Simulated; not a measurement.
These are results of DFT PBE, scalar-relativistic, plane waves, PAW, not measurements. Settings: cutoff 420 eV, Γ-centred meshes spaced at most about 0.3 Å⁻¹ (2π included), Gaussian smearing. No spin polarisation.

All energies are static (0 K, no zero-point motion).

Compare these two cells of ZnCd2SeS2, each relaxed at this level.

A. Space group Imm2 (No. 44), orthorhombic, a = 4.138 Å, b = 12.359 Å, c = 5.888 Å. Zn is surrounded by 2 S at 2.36 Å and 2 Se at 2.50 Å; Cd has 3 S at 2.56–2.57 Å and 1 Se at 2.67 Å; around Se lie 2 Zn at 2.50 Å and 2 Cd at 2.67 Å; S is surrounded by 1 Zn at 2.36 Å and 3 Cd at 2.56–2.57 Å.

B. Space group P3m1 (No. 156), trigonal, a = 4.127 Å, c = 10.235 Å. Zn is surrounded by 4 S at 2.35–2.48 Å; Cd on its first site is surrounded by 3 S at 2.55 Å and 1 Se at 2.66 Å; Cd on its second site has 1 S at 2.55 Å and 3 Se at 2.63 Å; Se has 4 Cd at 2.63–2.66 Å; S on its first site has 3 Zn at 2.48 Å and 1 Cd at 2.55 Å; 1 more site not described.

**Question.** Which would you expect to be lower, and how large is the difference?

**Answer.** A is lower, by 29 meV/atom. A has space group Imm2 (No. 44), 25.1 Å³/atom and a gap of 1.03 eV on its mesh; B has space group P3m1 (No. 156), 25.2 Å³/atom and a gap of 0.66 eV. Both come from invented guesses.

Kohn–Sham gaps at this level usually fall short of measured ones. Cells relaxed within their symmetry can be saddle points.
